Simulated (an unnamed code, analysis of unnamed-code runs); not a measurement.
# Zero-phonon line of the H3 (N-V-N) centre in diamond (PBEsol), part 2 of 3

How near does this set-up come to the measured zero-phonon line? Subject: H3 (N-V-N) centre in diamond. Set-up: PBEsol, 216-site cell, PBEsol lattice, 420 eV, k: the zone centre alone. The model is a cell of 216 host atoms with 1 site emptied, N put on another atom's site and N put on another atom's site. The excitation energy is a difference of total energies with one electron moved up within one spin channel. A larger cell tests how far the defect's images disturb the number.

unnamed code; PBEsol, 216-site cell, PBEsol lattice, 420 eV, k: the zone centre alone.

So far: The starting structure; Relaxation, charge 0.

### Step 3. Ground state

Both spins' levels are needed to pick the two between which the electron moves, so the ground state is solved with empty bands.

This step: plane-wave PAW DFT, PBEsol; single point of a defect supercell.

ground/input.yaml

```yaml
crystal:
  lattice:
    - [10.66142552, 0.0, 0.0]
    - [0.0, 10.66142552, 0.0]
    - [0.0, 0.0, 10.66142552]
  atoms:
    - { symbol: C, position: [-0.000146085, 0.000257557, 0.166601493] }
    - { symbol: C, position: [-0.000144253, 0.16666392, 0.000196959] }
    - { symbol: C, position: [0.1666123, -1.52e-07, -6.3188e-05] }
    - { symbol: C, position: [0.166814757, 0.167127604, 0.167066557] }
    - { symbol: C, position: [0.08335212, 0.083727015, 0.250068825] }
    - { symbol: C, position: [0.083355451, 0.250129858, 0.083665465] }
    - { symbol: C, position: [0.249967892, 0.083639238, 0.083576973] }
    - { symbol: C, position: [0.250427328, 0.250861866, 0.250799928] }
    - { symbol: C, position: [-0.000230086, -1.222e-06, 0.499936543] }
    - { symbol: C, position: [8.979e-05, 0.166967168, 0.333405799] }
    - { symbol: C, position: [0.166681286, 0.000562623, 0.333239855] }
    - { symbol: C, position: [0.166131232, 0.166187601, 0.500337701] }
    - { symbol: C, position: [0.083092054, 0.082806505, 0.583429685] }
    - { symbol: C, position: [0.083693558, 0.250276713, 0.416985856] }
    - { symbol: C, position: [0.25010875, 0.083785216, 0.416969645] }
    - { symbol: C, position: [0.248479342, 0.248833274, 0.583980754] }
    - { symbol: C, position: [-0.000145274, -0.000259757, 0.833271906] }
    - { symbol: C, position: [-0.000111022, 0.166154188, 0.66690398] }
    - { symbol: C, position: [0.166682838, -0.000564423, 0.666635931] }
    - { symbol: C, position: [0.16652905, 0.16628609, 0.833649953] }
    - { symbol: C, position: [0.083169019, 0.083164854, 0.916771741] }
    - { symbol: C, position: [0.082891892, 0.249467916, 0.750469028] }
    - { symbol: C, position: [0.249785364, 0.082665439, 0.750181149] }
    - { symbol: C, position: [0.249785871, 0.249755723, 0.917270898] }
    - { symbol: C, position: [9.1841e-05, 0.333467648, 0.166906517] }
    - { symbol: C, position: [-0.000229677, 0.499999187, -6.2353e-05] }
    - { symbol: C, position: [0.166683009, 0.333302761, 0.000500953] }
    - { symbol: C, position: [0.166135221, 0.500398456, 0.166125399] }
    - { symbol: C, position: [0.083695878, 0.417046807, 0.250212767] }
    - { symbol: C, position: [0.083089571, 0.583490757, 0.082743465] }
[... 77 lines left out ...]
    - { symbol: "N", position: [0.409164942, 0.409118551, 0.590819601] }
    - { symbol: "N", position: [0.409178412, 0.590869144, 0.409060053] }
[... 98 lines left out ...]
    - { symbol: C, position: [0.666589537, 0.665869092, 0.83242655] }
    - { symbol: C, position: [0.666591042, 0.832491866, 0.665806637] }
    - { symbol: C, position: [0.833553105, 0.666389874, 0.666326932] }
    - { symbol: C, position: [0.833141609, 0.833079649, 0.83301925] }
    - { symbol: C, position: [0.749749009, 0.74979741, 0.916229999] }
    - { symbol: C, position: [0.749752036, 0.916292251, 0.749734626] }
    - { symbol: C, position: [0.91678463, 0.749833481, 0.749768806] }
    - { symbol: C, position: [0.916481975, 0.91655917, 0.91649255] }
basis:
  ecutwfc: 420
  xc_grid: 2
hamiltonian:
  xc: pbesol
kpoints:
  mp_grid: { grid: [1, 1, 1] }
magnetization:
  spin_polarized: true
  initial_magnetization: 0
  spin_locking: { lock_magnetization: hard }
scf:
  occupations: { method: fermi_dirac, width: 0.01 }
  max_iter: 120
  n_extra_bands: 20
  lower_state_search: "off"
output:
  forces: true
  eigenvalues: true
  eigenstates: { localisation: true }
checkpoint:
  read: "../relax.run"
  write: "../ground.run"
  compress: false
  write_wavefunctions: true
  write_every: 100000
```

Started as:

```sh
dft run input.yaml --threads 32 --pin off --max-ram 84787MiB --backend cuda --events-out ev --progress --plain --runs-dir out --max-vram 78GiB
```

Numbers of over 12 decimals in the logs are rounded to 6 here.

The program printed:

```text
[...]
Warning: the structure is left as typed, atoms and lattice, because the structure lies near a more symmetric one, of 4 operations (crystal.symmetry.tolerance = 1.0e-5, fractional), and moving it onto that would take the farthest atom 1.04 tolerances from [...]
[...]
device memory: the entry about to start is reckoned to put 7.8 GiB on a device that reports 104.8 GiB free (of which the cap on the GPU budget leaves the run 78.0 GiB)
GPU FFT provider: cuFFT
GPU libraries: cuBLAS 13.8.1, cuFFT 12.4.0, cuSOLVER 12.3.2
GPU matrix products: emulated (plane waves: as basis.precision tells), large ones in fixed point in workspaces of 1.00 GiB
Crystal: 215 atoms, lattice volume = 1211.842 Å³
Basis set: ecut = 420 eV, 23703 PW (Γ), exchange–correlation on 144×144×144 points (8 copies of the dense FFT grid, shifted against one another)
[...]
SCF iter   2: F=-53290.580580 eV  HF=-53290.580580 eV  |Δ(HF+E_count)|=  5.24e-10  Δρ=3.33e-7 (↑3.33e-7 ↓3.33e-7)  dr2=4.53e-9  dr2_m=0.00e0  M=0.000 μB ∫|m|=0.000 μB  Hψ=532
SCF 1 converged in 2 iterations: F = -53290.580580 eV  dr2 = 4.53e-9
[...]
SCF converged after 2 iterations
[...]
Magnetization: 0.0000 μB (431.0000 up, 431.0000 down)
Absolute magnetization: 0.0000 μB (∫|ρ↑−ρ↓|)
[...]
Per-site moments (μB) at R_I (Å): [(0.0, 0.634212), (0.0, 0.634209), (0.0, 0.634189), [... 12 left out ...]
Free energy (F): -53290.580580 eV
[...]
Internal energy: -53290.580580 eV  (E = F + TS)
E sigma→0 (E₀):  -53290.580580 eV
Fermi energy:    14.706540 (↑ 14.706540, ↓ 14.706540) eV
[...]
--- Forces (eV/Å), atoms counted from 1 ---
  atom   1  C      0.00023035    -0.00001338    -0.00037432
  atom   2  C     -0.00018954    -0.00006141    -0.00083160
  [... 4 atoms left out ...]
  [... 209 more lines of this table ...]
  max |Σ_I F_I| component: 3.62e-5 eV/Å
--- Band table (eV) ---
[...]
```

Elapsed: 2.4 s, on 1 × NVIDIA GB200 with 32 threads of Arm Neoverse V2, shared host; peak memory 1.5 GiB.

Read from the output:

```yaml
free_energy: -53290.5806 eV
spin_contamination: 0
```

From eigenstates.tsv, first k-point; energies on the run's zero. The participation number counts the atoms that a state is spread over, of 215; bands count from 0.

| spin | band | energy (eV) | occupation | participation | largest share on | share |
| --- | --- | --- | --- | --- | --- | --- |
| down | 425 | 12.001 | 1.00 | 146.7 | C36 | 0.02 |
| down | 426 | 12.951 | 1.00 | 30.6 | N108 | 0.12 |
| down | 427 | 13.163 | 1.00 | 141.1 | C111 | 0.03 |
| down | 428 | 13.236 | 1.00 | 197.3 | C110 | 0.01 |
| down | 429 | 13.677 | 1.00 | 22.1 | N108 | 0.14 |
| down | 430 | 14.109 | 1.00 | 15.0 | C110 | 0.15 |
| down | 431 | 15.304 | 0.00 | 5.7 | C110 | 0.29 |
| down | 432 | 17.434 | 0.00 | 199.5 | C105 | 0.01 |
| down | 433 | 17.453 | 0.00 | 198.5 | C35 | 0.01 |
| down | 434 | 17.459 | 0.00 | 202.3 | C1 | 0.01 |
| down | 435 | 17.498 | 0.00 | 200.7 | C75 | 0.01 |
| up | 425 | 12.001 | 1.00 | 146.7 | C36 | 0.02 |
| up | 426 | 12.951 | 1.00 | 30.6 | N108 | 0.12 |
| up | 427 | 13.163 | 1.00 | 141.1 | C111 | 0.03 |
| up | 428 | 13.236 | 1.00 | 197.3 | C110 | 0.01 |
| up | 429 | 13.677 | 1.00 | 22.1 | N108 | 0.14 |
| up | 430 | 14.109 | 1.00 | 15.0 | C110 | 0.15 |
| up | 431 | 15.304 | 0.00 | 5.7 | C110 | 0.29 |
| up | 432 | 17.434 | 0.00 | 199.5 | C105 | 0.01 |
| up | 433 | 17.453 | 0.00 | 198.5 | C35 | 0.01 |
| up | 434 | 17.459 | 0.00 | 202.3 | C1 | 0.01 |
| up | 435 | 17.498 | 0.00 | 200.7 | C75 | 0.01 |

Under PBEsol at the zone centre alone, the highest filled state is spread over 15 of 215 atoms, and the lowest empty one, 1.20 eV above it, is spread over 6 of 215 atoms.

### Step 4. Excited state at the ground state's structure

One electron is moved to the upper level and held there by its overlap; at the ground state's structure the energy difference is the vertical absorption.

This step: plane-wave PAW DFT, PBEsol; single point of a defect supercell.

excited/input.yaml, as its differences from ground/input.yaml of step 3:

```diff
@@ -60,4 +60,9 @@
 scf:
-  occupations: { method: fermi_dirac, width: 0.01 }
-  max_iter: 120
+  occupations:
+    method: fermi_dirac
+    width: 0.01
+    excite:
+      from: { channel: up, k: 0, band: v1, track: overlap }
+      to: { channel: up, k: 0, band: c1, track: overlap }
+  max_iter: 150
   n_extra_bands: 20
@@ -66,7 +71,5 @@
   forces: true
-  eigenvalues: true
-  eigenstates: { localisation: true }
 checkpoint:
-  read: "../relax.run"
-  write: "../ground.run"
+  read: "../ground.run"
+  write: "../excited.run"
   compress: false
```

The program printed:

```text
[...]
GPU FFT provider: cuFFT
GPU libraries: cuBLAS 13.8.1, cuFFT 12.4.0, cuSOLVER 12.3.2
[...]
Crystal: 215 atoms, lattice volume = 1211.842 Å³
Basis set: ecut = 420 eV, 23703 PW (Γ), exchange–correlation on 144×144×144 points (8 copies of the dense FFT grid, shifted against one another)
Bands: 451, of which v1, the nominal top of the filled ones, is band 431 counted from 1 (430 counted from 0)
Symmetry: 1 space group operations
[...]
k-points: 1
Excitation: hole v1 ↑ at k 0, (0, 0, 0); particle c1 ↑ at k 0, (0, 0, 0); 1.000000e0 electrons a cell; the bands as a deck names them, k counted from 0 among the points solved; in brackets its point in fractional reciprocal coordinates
[...]
GPU buffer pool allocated for 373248 grid points (all kernels)
[...]
Magnetization: 0.0000 μB (431.0000 up, 431.0000 down)
Absolute magnetization: 1.1293 μB (∫|ρ↑−ρ↓|, with the PAW one-centre terms)
[...]
Per-site moments (μB) at R_I (Å): [(-0.000370425, 0.634212), (-0.000370381, 0.634209), (-0.000230163, 0.634189), [... 6 left out ...]
Free energy (F): -53289.326021 eV
[...]
Internal energy: -53289.326021 eV  (E = F + TS)
E sigma→0 (E₀):  -53289.326021 eV
Fermi energy:    15.122259 (↑ 15.506321, ↓ 15.122259) eV  (of the remaining states, beside the excitation)
[...]
--- Forces (eV/Å), atoms counted from 1 ---
  atom   1  C      0.00543563     0.00003718     0.00653177
  atom   2  C      0.00501763     0.00686135    -0.00078986
  [... 4 atoms left out ...]
  [... 209 more lines of this table ...]
  max |Σ_I F_I| component: 3.14e-5 eV/Å
--- Band table (eV) ---
[...]
[key lines of the parts left out:]
Converged-ψ floor refinement (derivative, response, wavefunction or occupation consumer): ⟨swp⟩=2.0  Hψ=1809  notcnv=0
SCF converged after 11 iterations
```

Run time: 2.3 s. Hardware: 1 × NVIDIA GB200 with 32 threads; peak memory 1.5 GiB; 5.1 s of CPU time.

Reading the cycles: dr2 is the Hartree energy of the density residual (eV), the measure of convergence; HF is the Harris–Foulkes estimate of the energy, which meets the free energy F at convergence.

Numbers from this step:

```
free energy                           : -53289.3260 eV
integral of the absolute spin density : 1.129 μB
spin contamination                    : 1.001
```

### Step 5. Triplet at the ground state's structure

The moved electron gives a determinant that is half singlet and half triplet; the triplet's energy lets the singlet be extracted.

This step: plane-wave PAW DFT, PBEsol; single point of a defect supercell.

triplet/input.yaml, as its differences from excited/input.yaml of step 4:

```diff
@@ -57,12 +57,7 @@
   spin_polarized: true
-  initial_magnetization: 0
+  initial_magnetization: 2
   spin_locking: { lock_magnetization: hard }
 scf:
-  occupations:
-    method: fermi_dirac
-    width: 0.01
-    excite:
-      from: { channel: up, k: 0, band: v1, track: overlap }
-      to: { channel: up, k: 0, band: c1, track: overlap }
-  max_iter: 150
+  occupations: { method: fermi_dirac, width: 0.01 }
+  max_iter: 120
   n_extra_bands: 20
@@ -73,5 +68 @@
   read: "../ground.run"
-  write: "../excited.run"
-  compress: false
-  write_wavefunctions: true
-  write_every: 100000
```

The program printed:

```text
[...]
Warning: the band count 452 (scf.n_extra_bands) hosts the net moment |M| = 2.0000 μB (N_el = 862) but caps the reachable moment at 2·n_bands − N_el = 42.0000 μB, below the 647 bands that the automatic rule leaves for it — a moment growing past the seed, or [...]
Warning: checkpoint.read: spin seed differs: saved <digest>, current <digest>; [...]
[...]
GPU FFT provider: cuFFT
GPU libraries: cuBLAS 13.8.1, cuFFT 12.4.0, cuSOLVER 12.3.2
[...]
Crystal: 215 atoms, lattice volume = 1211.842 Å³
Basis set: ecut = 420 eV, 23703 PW (Γ), exchange–correlation on 144×144×144 points (8 copies of the dense FFT grid, shifted against one another)
Bands: 452, of which v1, the nominal top of the filled ones, is band 431 counted from 1 (430 counted from 0)
Symmetry: 1 space group operations
[...]
k-points: 1
[...]
Starting moments: Σ|m| = 2 μB on 215 of 215 sites; this step starts from the density that it was given
[...]
GPU buffer pool allocated for 373248 grid points (all kernels)
[...]
SCF iter   9: F=-53289.832350 eV  HF=-53289.832350 eV  |Δ(HF+E_count)|=   4.95e-9  Δρ=4.16e-7 (↑3.52e-7 ↓4.16e-7)  dr2=5.93e-9  dr2_m=1.40e-10  M=2.000 μB ∫|m|=2.184 μB  Hψ=2702
SCF 1 converged in 9 iterations: F = -53289.832350 eV  dr2 = 5.93e-9
[...]
SCF converged after 9 iterations
[...]
Magnetization: 2.0000 μB (432.0000 up, 430.0000 down)
Absolute magnetization: 2.1854 μB (∫|ρ↑−ρ↓|, with the PAW one-centre terms)
[...]
Per-site moments (μB) at R_I (Å): [(0.000150941, 0.634212), (0.000150937, 0.634209), (0.00011834, 0.634189), [... 6 left out ...]
Free energy (F): -53289.832350 eV
[...]
Internal energy: -53289.832350 eV  (E = F + TS)
E sigma→0 (E₀):  -53289.832350 eV
Fermi energy:    14.803216 (↑ 16.161529, ↓ 14.149854) eV
[...]
--- Forces (eV/Å), atoms counted from 1 ---
  atom   1  C      0.00674032    -0.00107100     0.00224686
  atom   2  C      0.00632154     0.00256559    -0.00189093
  [... 4 atoms left out ...]
  [... 209 more lines of this table ...]
  max |Σ_I F_I| component: 2.64e-5 eV/Å
```

Run time: 2 s. Hardware: 1 × NVIDIA GB200 with 32 threads; peak memory 1.3 GiB; 4.4 s of CPU time.

Read from the output:

```
free energy                           : -53289.8324 eV
total moment                          : 2 μB
integral of the absolute spin density : 2.185 μB
spin contamination                    : 0.005475
```

For the integral of the absolute spin density, step 4 gave 1.13 μB; this run, with moment held 2 μB, gives 2.19 μB (+94 %).

### Step 6. Relaxation in the excited state

The zero-phonon line joins two minima, so the atoms are relaxed with the electron held in the upper level.

This step: plane-wave PAW DFT, PBEsol; Delta-SCF with one electron moved between two levels, relaxation of all atoms.

excited_relax/input.yaml, as its differences from triplet/input.yaml of step 5:

```diff
@@ -57,7 +57,12 @@
   spin_polarized: true
-  initial_magnetization: 2
+  initial_magnetization: 0
   spin_locking: { lock_magnetization: hard }
 scf:
-  occupations: { method: fermi_dirac, width: 0.01 }
-  max_iter: 120
+  occupations:
+    method: fermi_dirac
+    width: 0.01
+    excite:
+      from: { channel: up, k: 0, band: v1, track: overlap }
+      to: { channel: up, k: 0, band: c1, track: overlap }
+  max_iter: 150
   n_extra_bands: 20
@@ -68 +73,9 @@
   read: "../ground.run"
+  write: "../excited_relax.run"
+  compress: false
+  write_wavefunctions: true
+  write_every: 100000
+relax:
+  f_tol: 0.02
+  max_steps: 50
+  escape_saddle: false
```

The program printed:

```text
[...]
Crystal: 215 atoms, lattice volume = 1211.842 Å³
Basis set: ecut = 420 eV, 23703 PW (Γ), exchange–correlation on 144×144×144 points (8 copies of the dense FFT grid, shifted against one another)
Bands: 451, of which v1, the nominal top of the filled ones, is band 431 counted from 1 (430 counted from 0)
Symmetry: 1 space group operations
[...]
k-points: 1
[...]
SCF iter   4: F=—  HF=-53289.317850 eV  |Δ(HF+E_count)|=   6.71e-2  Δρ=1.60e-3 (↑1.60e-3 ↓1.34e-3)  dr2=3.22e-2  dr2_m=1.40e-2  M=0.000 μB ∫|m|=1.032 μB  Hψ=1862
[...]
SCF 1 converged in 11 iterations: F = -53289.326021 eV  dr2 = 4.45e-9
[...]
relax step   1: F+E_penalty+E_count = -53289.32602055 eV  Δ(F+E_penalty+E_count) = +0.000e0 eV  max|allowed force component| = 1.535e0 eV/Å  Δτ_max = 0.0000 Å  (11 SCF iters, accepted)
[...]
Magnetization: 0.0000 μB (431.0000 up, 431.0000 down)
Absolute magnetization: 0.9299 μB (∫|ρ↑−ρ↓|, with the PAW one-centre terms)
[...]
Per-site moments (μB) at R_I (Å): [(-0.00018906, 0.634518), (-0.00018906, 0.634518), (-9.999059054895885e-5, 0.634467), [... 6 left out ...]
Free energy (F): -53289.662389 eV
[...]
Internal energy: -53289.662389 eV  (E = F + TS)
E sigma→0 (E₀):  -53289.662389 eV
[...]
--- Forces (eV/Å), atoms counted from 1 ---
  atom   1  C      0.00388070     0.00001883    -0.00006423
  atom   2  C      0.00386975    -0.00005613     0.00001049
  [... 4 atoms left out ...]
  [... 209 more lines of this table ...]
  max |Σ_I F_I| component: 8.89e-6 eV/Å
--- Band table (eV) ---
[...]
--- Relaxed structure (5 steps of the walk, 5 accepted, 0 SCFs on fresh bases) ---
  F+E_penalty+E_count = -53289.66238872 eV   max|allowed force component| = 1.206e-2 eV/Å
  atoms:
    - { symbol: C, position: [-0.000146, 0.000111, 0.166644] }
    - { symbol: C, position: [-0.000146, 0.166707, 4.831200287796297e-5] }
    [... 4 atoms left out ...]
  [... 209 more lines of this table ...]
[key lines of the parts left out:]
SCF converged after 8 iterations
```

Elapsed: 8.3 s, on 1 × NVIDIA GB200 with 32 threads; peak memory 1.5 GiB; 29 s of CPU time.

Relaxation path:

| step | energy less that of the first step (eV) | largest force component (eV/Å) |
| --- | --- | --- |
| 1 | 0.0000 | 1.5349 |
| 2 | -0.2934 | 0.5960 |
| 3 | -0.3342 | 0.0937 |
| 4 | -0.3361 | 0.0284 |
| 5 | -0.3364 | 0.0121 |

The atoms that moved most (Å):

| atom | dx | dy | dz | length |
| --- | --- | --- | --- | --- |
| C110 | -0.019 | -0.081 | -0.081 | 0.116 |
| C111 | -0.019 | 0.081 | 0.081 | 0.116 |
| C107 | 0.008 | -0.045 | -0.045 | 0.064 |
| C138 | 0.008 | 0.045 | 0.045 | 0.064 |
| C142 | -0.004 | 0.028 | 0.028 | 0.040 |
| C80 | -0.004 | -0.028 | -0.028 | 0.039 |
| C181 | -0.026 | -0.010 | 0.010 | 0.030 |
| C180 | -0.026 | 0.010 | -0.010 | 0.030 |

Neighbours of the ideal centre at the end:

| atom | distance (Å) |
| --- | --- |
| N108 | 1.654 |
| N109 | 1.655 |
| C111 | 1.669 |
| C110 | 1.670 |
| C138 | 2.489 |
| C107 | 2.490 |
| C185 | 2.494 |
| C200 | 2.495 |
| C176 | 2.495 |
| C177 | 2.495 |
| C113 | 2.497 |
| C105 | 2.497 |
| C128 | 2.497 |
| C106 | 2.498 |
| C114 | 2.515 |
| C130 | 2.516 |

Read from the output:

| Item | Value |
| --- | --- |
| free energy | -53289.6624 eV |
| integral of the absolute spin density | 0.9299 μB |
| spin contamination | 1.001 |

The relaxation ends 1.6 meV an atom lower, with a largest force component of 0.012 eV/Å.

(Part 2 of 3 ends here.)

[Logs are printed without paths, hosts, clocks, repeated set-up lines and the standing remarks that a program may print on its own settings, such as how far it seeks lower states.]

[Hosts, paths, dates, database ids (printed as entryN), source tags and the programs' standing remarks are cut or masked in the printed files.]

[For some hosts the program warned that the k-mesh of the response run may be too coarse for force constants and the static dielectric constant; such warnings are not shown here.]
